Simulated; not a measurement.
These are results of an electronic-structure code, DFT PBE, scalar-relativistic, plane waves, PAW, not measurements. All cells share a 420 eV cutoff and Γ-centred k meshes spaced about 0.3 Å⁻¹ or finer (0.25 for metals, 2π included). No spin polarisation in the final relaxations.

Temperature and zero-point effects are left out. All come from trial cells, and lower structures may exist.

Question: Which of these relaxed structures of TiTe2As5 is the lowest in energy?
A.

```xyz
8
Lattice="1.8410 1.0629 16.0984 -1.8410 1.0629 16.0984 0.0000 -2.1258 16.0984" Properties=species:S:1:pos:R:3 pbc="T T T"
Ti    0.0000    0.0000    0.0000
Te    0.0000    0.0000   30.4285
Te    0.0000    0.0000   17.8666
As    0.0000    0.0000    6.1780
As    0.0000    0.0000   24.1475
As    0.0000    0.0000   36.9050
As    0.0000    0.0000   42.1171
As    0.0000    0.0000   11.3901
```

B.

```xyz
16
Lattice="3.7408 0.0000 0.0000 -1.8704 3.2397 0.0000 0.0000 0.0000 33.4333" Properties=species:S:1:pos:R:3 pbc="T T T"
Ti    0.0000    2.1598    9.4346
Ti    1.8704    1.0799   23.9987
Te    0.0000    0.0000    7.6904
Te    1.8704    1.0799   11.1729
Te    0.0000    0.0000   25.7429
Te    0.0000    2.1598   22.2604
As    0.0000    0.0000   19.2807
As    1.8704    1.0799   17.9536
As    0.0000    0.0000   14.1526
As    0.0000    2.1598   15.4797
As    0.0000    0.0000   30.2735
As    0.0000    2.1598   28.9374
As    0.0000    0.0000    3.1597
As    1.8704    1.0799    4.4959
As    0.0000    2.1598    0.6610
As    1.8704    1.0799   32.7723
```

Answer: B. It has space group P-3m1 (No. 164); the next, A, with space group R-3m (No. 166), lies 161 meV/atom higher. Counting As or Te atoms around Ti (for each partner element, those within 1.25 times its shortest distance or 1.15 times the sum of covalent radii, where it is the nearest in units of that sum or under 1.3), the lowest and the next both have Ti 6. The lowest and the next both hold As–As nets.

Weakly bound directions are ill-defined at this level, which has no dispersion term (P-3m1, R-3m), and this can change margins and order among such cells. These runs have no spin–orbit coupling, which can matter for Te. Cells relaxed within their symmetry can be saddle points. Some candidate types were left out of the draw beforehand, so a known form may be missing.

Run times: 4 of the runs behind this (PBE cell relaxation; inputs of 8 to 16 atoms) took 1.8 to 19 min of wall time each, on one thread of Arm Neoverse V1. Launch command: `dft run input.yaml --threads 1 --pin off --max-ram 2560MiB --backend cpu --events-out ev --progress --plain --runs-dir out`. The hosts were shared, and the program was a development build.
